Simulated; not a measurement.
**CmSi2 in the AlB2-type structure**

Method: PBE, scalar-relativistic; collinear spin; PAW, 420 eV, 10×10×8 k-mesh, Gaussian smearing of 0.05 eV; PAW files: the program's generated set soft_2.

```xyz
3
Lattice="4.0585 0.0000 0.0000 -2.0293 3.5148 0.0000 0.0000 0.0000 4.0018" Properties=species:S:1:pos:R:3 pbc="T T T"
Cm    0.0000    0.0000    0.0000
Si    0.0000    2.3432    2.0009
Si    2.0293    1.1716    2.0009
```

The start was a prototype's sites filled with these elements. The Crystallography Open Database lists the compound in space group I41/amd, so this is a trial structure.

The geometry is fixed. Moments are started on Cm in several ways. q is the propagation vector of an order in a doubled cell, in units of this cell's reciprocal vectors; doubled cells take an equivalent mesh or are counted from a ferromagnetic run in the same cell, unless said otherwise. Energies count from the first row, the state in which the cell was relaxed.

The starts:
- ferromagnetic
- no spin polarisation
- antiparallel, q = (0, 0, 1/2)
- antiparallel, q = (0, 1/2, 0)
- antiparallel, q = (0, 1/2, 1/2)

Question: Which start ends lowest?

Answer: Lowest: antiparallel, q = (0, 0, 1/2).

| start | largest typed moment (μB) | ΔE (meV/atom) | gap on the mesh (eV) | P (GPa) | final spin moments (μB) |
| --- | --- | --- | --- | --- | --- |
| ferromagnetic | 7.07* | 0.0 | metal | 0.0 | Cm 6.44; Si -0.08 |
| no spin polarisation | 0.00 | 1403.5 | metal | -8.9 | none |
| antiparallel, q = (0, 0, 1/2) | 7.00 | -28.8 | metal | -0.2 | Cm 6.56, -6.56 |
| antiparallel, q = (0, 1/2, 0) | 7.00 | 12.9 | metal | 1.0 | Cm 6.55, -6.55 |
| antiparallel, q = (0, 1/2, 1/2) | 7.00 | 17.2 | metal | 1.2 | Cm 6.54, -6.54 |

A star marks runs that didn't start from the typed moments alone: they went on from the state of an earlier run.

The program noted a lower state or an instability beside: antiparallel, q = (0, 1/2, 0); antiparallel, q = (0, 1/2, 1/2). The lower rows of the table may be what it saw.

The cell was relaxed in the state of the first row, and its shape doesn't suit: antiparallel, q = (0, 1/2, 0) (uneven stress of 1.4 GPa).

The row without spin polarisation prices the pairing of the open shell's electrons, not a magnetic ordering energy.

Only orders that fit these small cells were tried, so the real crystal's order may be another.

Without a U the 5f levels of Cm lie too near the Fermi level, so their share of the states there, and what hangs on it, is overstated. No spin–orbit coupling, a notable omission for heavy elements. Site moments are of spin, integrated over atomic spheres.

The open shells may stand above their lowest state.

Run times: 7 of the runs behind this (inputs of 3 to 6 atoms) took 13 to 91 s of wall time each (median 34 s), on 2 threads (processor not recorded). For example: PBE single point (5 runs, 3 to 6 atoms), 13 to 88 s each; PBE fixed-volume relaxation (3 atoms), 34 s. The times give a sense of scale, and aren't a controlled comparison. The program was a development build.
